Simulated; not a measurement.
Level of theory: DFT PBE, scalar-relativistic, plane waves, PAW. All cells share a 420 eV cutoff and Γ-centred k meshes spaced about 0.3 Å⁻¹ or finer (0.25 for metals, 2π included). No spin polarisation.

These are static total energies at zero pressure.

Two forms of Zr₂OF₂ were relaxed alike.

1.

```xyz
5
Lattice="3.9506 0.0000 0.0000 0.0000 3.3280 0.0000 -1.1693 0.0000 5.4688" Properties=species:S:1:pos:R:3 pbc="T T T"
Zr    2.9013    0.0000    0.9643
Zr   -0.5165    1.6640    4.3814
O     0.9619    0.0000    0.2642
F     0.0368    0.0000    2.9777
F     2.1977    1.6640    2.3994
```

2.

```xyz
5
Lattice="3.0884 0.0000 0.0000 -1.5442 2.6746 0.0000 0.0000 0.0000 9.2782" Properties=species:S:1:pos:R:3 pbc="T T T"
Zr    0.0000    1.7831    1.5003
Zr    1.5442    0.8915    7.7780
O     0.0000    0.0000    0.0000
F     0.0000    0.0000    6.3833
F     0.0000    0.0000    2.8950
```

Question: Which form is favoured at zero pressure, and by what margin per atom?

Answer: Cell 1 is lower, by 101 meV/atom. Cell 1 has space group Pm (No. 6), 14.4 Å³/atom and no gap on its mesh; cell 2 has space group P-3m1 (No. 164), 15.3 Å³/atom and a gap of 0.66 eV. Counting F or O atoms around Zr (for each partner element, those within 1.25 times its shortest distance or 1.15 times the sum of covalent radii, where it is the nearest in units of that sum or under 1.3), cell 1 has Zr 5 and cell 2 has Zr 6. In cell 1, Zr on its first site has 2 O at 2.06–2.13 Å, 3 F at 2.29–2.31 Å and 4 Zr at 3.14–3.33 Å; O is surrounded by 4 Zr at 2.06–2.17 Å and 4 F at 2.77–2.98 Å; F on its first site is surrounded by 3 Zr at 2.25–2.29 Å, 2 F at 2.51 Å, 2 O at 2.77–2.87 Å and 2 F at 2.79 Å; 2 more sites not described. In cell 2, Zr is surrounded by 3 F at 2.26 Å, 3 O at 2.33 Å and 6 Zr at 3.09 Å; O has 6 Zr at 2.33 Å; around F lie 3 Zr at 2.26 Å. Both come from trial cells of a structure search, whose lowest cell (P3m1, 15.8 Å³/atom) lies 18 meV/atom below the lower of the two.

Weakly bound directions are ill-defined at this level, which has no dispersion term (P-3m1), and this can change margins and order among such cells. Kohn–Sham gaps at this level usually fall short of measured ones. The zero gap of Pm may come from the functional, which often closes small gaps, or the cell may be a true semimetal. Cells relaxed within their symmetry can be saddle points. Some types were kept out of the candidates beforehand, so the set may lack a known form.

Time and hardware: 3 of the runs behind this (PBE cell relaxation; inputs of 5 atoms) needed 92 s to 2.9 min of wall time each, on one thread of Intel Xeon Platinum 8259CL (Skylake/Cascade Lake). Launch command: `dft run input.yaml --threads 1 --pin off --max-ram 2560MiB --backend cpu --events-out ev --progress --plain --runs-dir out`. The hosts were shared with other jobs. The program was a development build.
